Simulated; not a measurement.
# FeAgO2: single run

Input:

```yaml
crystal:
  lattice:
    - [3.00890568, 0.0, 0.0]
    - [-1.50445284, 2.60579318, 0.0]
    - [0.0, -1.73719174, 6.21941321]
  atoms:
    - { symbol: Fe, position: [0.5, 0.0, 0.5] }
    - { symbol: O, position: [0.1119, 0.2238, 0.3357] }
    - { symbol: O, position: [0.8881, 0.7762, 0.6643] }
    - { symbol: Ag, position: [0.0, 0.0, 0.0] }
  symmetry: { tolerance: 0.0003 }
kpoints:
  mp_grid: { grid: [7, 7, 7], shift: [0, 0, 0] }
magnetization:
  spin_polarized: false
scf:
  occupations: { method: gaussian, width: 0.0112 }
  lower_state_search: standard
hamiltonian:
  pseudopotentials: { kind: paw }
  xc: pbe
basis:
  ecutwfc: 420
output:
  forces: true
  stress: true
  eigenvalues: true
```

Run with:

```bash
dft run input.yaml --threads 1 --pin off --max-ram 2560MiB --backend cpu --events-out ev --progress --plain --runs-dir out
```

Origin of the cell: a known structure type with other elements, at an estimated volume, so it need not be a known compound.

Output (shortened):

```
Warning: crystal.lattice misses the space group found at crystal.symmetry.tolerance 3.0e-4 in a digit that the deck types, which is why this is a warning: making the lattice exact moves one o […]
Pseudopotentials: kind: paw
Pseudopotential: Fe, paw, valence charge 16, recommended cutoff 420 eV (normal), Fe.paw
Pseudopotential: O, paw, valence charge 6, recommended cutoff 420 eV (normal), O.paw
Pseudopotential: Ag, paw, valence charge 19, recommended cutoff 420 eV (normal), Ag.paw
Functional definition: PBE
  exchange = pbe_x(kappa = kappa, mu = beta*pi^2/3)
  correlation = pbe_c(beta = beta)
Crystal: 4 atoms, lattice volume = 48.764 Å³
Basis set: ecut = 420 eV, 915 PW (Γ), exchange–correlation on 48×48×90 points (8 copies of the dense FFT grid, shifted against one another)
Bands: 29, of which v1, the nominal top of the filled ones, is band 24 counted from 1 (23 counted from 0)
Symmetry: 12 space group operations
[… 8 lines left out …]
Initial density: superposition of atomic densities (neutral atoms: chi_scale 0, normalization atom), corrected by the library's trained network
Functional: x = pbe(κ = 0.804, μ = 0.219515), c = pbe(β = 0.066725)
SCF iter   1: F=—  HF=-13203.764636 eV  Δρ=6.94e-3  dr2=2.04e-2
SCF iter   2: F=—  HF=-13203.768165 eV  Δρ=1.03e-2  dr2=1.90e-2  defer=50
SCF iter   3: F=—  HF=-13203.765208 eV  Δρ=4.84e-3  dr2=8.73e-3  defer=50
SCF iter   4: F=—  HF=-13203.764345 eV  Δρ=2.10e-3  dr2=1.91e-3  defer=50
SCF iter   5: F=—  HF=-13203.764167 eV  Δρ=5.61e-4  dr2=1.52e-4  defer=50
SCF iter   6: F=—  HF=-13203.764162 eV  Δρ=4.49e-4  dr2=9.15e-5  defer=50
SCF iter   7: F=—  HF=-13203.763984 eV  Δρ=9.19e-5  dr2=5.25e-6  defer=50
SCF iter   8: F=—  HF=-13203.763983 eV  Δρ=3.94e-5  dr2=6.20e-7  defer=50
SCF iter   9: F=-13203.763983 eV  HF=-13203.763983 eV  Δρ=1.20e-5  dr2=6.84e-8
SCF 1 converged in 9 iterations: F = -13203.763983 eV  dr2 = 6.84e-8
SCF converged after 9 iterations
Free energy (F): -13203.763983 eV
Harris-Foulkes:  -13203.763983 eV  (|F-HF|=3.91e-8)
Internal energy: -13203.762853 eV  (E = F + TS)
E sigma→0 (E₀):  -13203.763418 eV
Entropy (-TS):   -0.001131 eV (-0.283 meV/atom)
Fermi energy:    11.959014 eV
--- Per-component energies (eV) ---
  E_band       = -613.899046
  E_kinetic    = 1217.038981
  E_local      = -5762.754725  (includes V_loc(G=0)·N_el)
  E_nonlocal   = 396.527380
  E_hartree    = 2440.640697
  E_xc         = -446.043158
  E_vxc        = -569.313812  (∫ρ·V_xc dr)
  E_paw        = -5581.502626  (= ΣΔE_a)
  E_vpaw       = -776.679213  (= ΣTr[D̂ρ^β])
  E_aug_tail   = 0.005902  (compensation charges beyond the density's cutoff)
  E_ewald      = -5467.675302
  E_smearing   = -0.001131  (= −TS)
  Σ components = -13203.763983   (vs F -13203.763983, Δ=0.00e0)
--- Forces (eV/Å), atoms counted from 1 ---
  atom   1  Fe     0.000000     0.000000     0.000000
  atom   2  O      0.000000     0.000000     1.533038
  atom   3  O     -0.000000    -0.000000    -1.533038
  atom   4  Ag     0.000000    -0.000000     0.000000
  max |Σ_I F_I| component: 2.31e-17 eV/Å
--- Stress (GPa, compression-positive) ---
      -14.699861      -0.000000       0.000000
       -0.000000     -14.699861       0.000003
        0.000000       0.000003      -5.856642
  P = ⅓ Tr σ = -11.7521 GPa (-117.521 kbar)
```

Caveats: no spin polarisation, so a magnetic state may lie lower; the k mesh is coarse if the cell is a metal.

The run took 4.2 s on 1 thread of Intel(R) Xeon(R) Platinum 8259CL CPU @ 2.50GHz (Skylake/Cascade Lake), with other jobs on the host, peak memory 0.5 GiB, from the program's own first density.
